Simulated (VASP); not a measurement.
Runs of VASP 6.6.1 on ScCu. The structure is cubic, space group Fm-3m (No. 225). Conventional cell: a = 4.977 Å, b = 4.977 Å, c = 4.977 Å, α = 90.00°, β = 90.00°, γ = 90.00°. Around Sc (site symmetry m-3m) lie 6 Cu at 2.49 Å. Cu (site symmetry m-3m) has 6 Sc at 2.49 Å as nearest neighbours. The cell was built by a generator and needn't be a form met in nature.

| task | level | cell | k mesh | cutoff (eV) | ions in elastic constants | optimiser | gap on the mesh (eV) | pressure (GPa) | relaxed volume (Å³/atom) |
| --- | --- | --- | --- | --- | --- | --- | --- | --- | --- |
| relaxation of cell and atoms | r2SCAN+D3(BJ) | relaxed | 9 × 9 × 9 | 600 | - | - | none | -0.1 | (a) |
| relaxation of the atoms | r2SCAN | atoms relaxed from: atoms moved at random, drawn with an rms of 0.02 Å | 7 × 7 × 7 | 520 | - | BFGS | none | 26.4 | - |
| relaxation of cell and atoms | revTPSS | relaxed | 9 × 9 × 9 | 600 | - | - | none | 0.0 | 18.76 |
| relaxation of cell and atoms | r2SCAN | relaxed | 9 × 9 × 9 | 600 | - | - | none | 0.0 | 19.16 |

Alike in all rows: potentials or basis VASP PAW PBE potentials, release 64 (Sc_sv, Cu); no spin polarisation; smearing methfessel-paxton 0.1 eV.

**Question.** Fill in the values left out.

**Answer.** (a) 18.75.

Caveats: the PAW data sets were made with another functional, which shifts forces and pressure a little; the volume moved by over 15 % at a fixed basis, so the end points are rough (some runs); pairwise dispersion overbinds metals, which lowers pressure and volume (some runs).

A gap of «none» marks a metal or a gap under the smearing width.

Wall-clock times with 2 atoms in the input: r2SCAN+D3(BJ) cell relaxation, 3 min; r2SCAN cell relaxation, 3.3 min; revTPSS cell relaxation, 6.5 min; r2SCAN relaxation, 9.3 min. They ran on one MPI rank of Intel Xeon Platinum 8488C (Sapphire Rapids). This isn't a like-for-like benchmark. The hosts were shared, so the times are rough.
